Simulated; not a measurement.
This Be2ZnO3 structure is the end of a relaxation. The cell was found from a structure generator's guess, not taken from experiment.

The calculation used an electronic-structure code, DFT PBE, scalar-relativistic, plane waves, PAW. Cutoff 420 eV, Γ-centred mesh, Gaussian smearing, no spin polarisation.

```
Be Zn O
1.0
     2.72356    0.00000    0.00000
    -1.36178    2.35867    0.00000
     0.00000    0.00000    6.90651
Be Zn O
2 1 3
Direct
  0.33333 0.66667 0.65211
  0.66667 0.33333 0.34789
  0.00000 0.00000 0.00000
  0.66667 0.33333 0.79711
  0.00000 0.00000 0.50000
  0.33333 0.66667 0.20289
```

The zero of energy is the elements' standard structures at the same level (O₂ as a molecule); no fitted shifts are applied.

(1) Find its symmetry and describe it.

(2) What is its formation energy per atom?

(3) Is it a metal?

## Answers

(1) P-3m1 (No. 164), with Be and Zn ordered on rock salt sites. Conventional cell: a = 2.724 Å, c = 6.907 Å. Be has 6 O at 1.86–1.89 Å; around Zn lie 6 O at 2.11 Å; O on a site of symmetry 3m is surrounded by 3 Be at 1.86 Å and 3 Zn at 2.11 Å; around O on a site of symmetry -3m lie 6 Be at 1.89 Å.

(2) −1.793 eV/atom. A negative formation energy is needed for stability but isn't enough: competing phases decide.

(3) No, the gap on the 12×12×4 mesh is 3.52 eV.

The last run used a 12×12×4 mesh (in the run's order of axes) for its 6-atom cell and Gaussian smearing of 0.02 eV. Kohn–Sham gaps at this level usually fall short of measured ones. A later test with randomly moved atoms led to a structure 412 meV/atom lower, so this end is a saddle point or a shallow minimum.

Wall time of the runs with 6 atoms in the input, where recorded: PBE single point, 1.6 s; PBE cell relaxation (2 runs), 15 to 17 s each. They ran on one thread of Arm Neoverse V2. Launch command: `dft run input.yaml --threads 1 --pin off --max-ram 2560MiB --backend cpu --events-out ev --progress --plain --runs-dir out`. Each time covers all that its run computed. The hosts were shared with other jobs. The program was a development build.
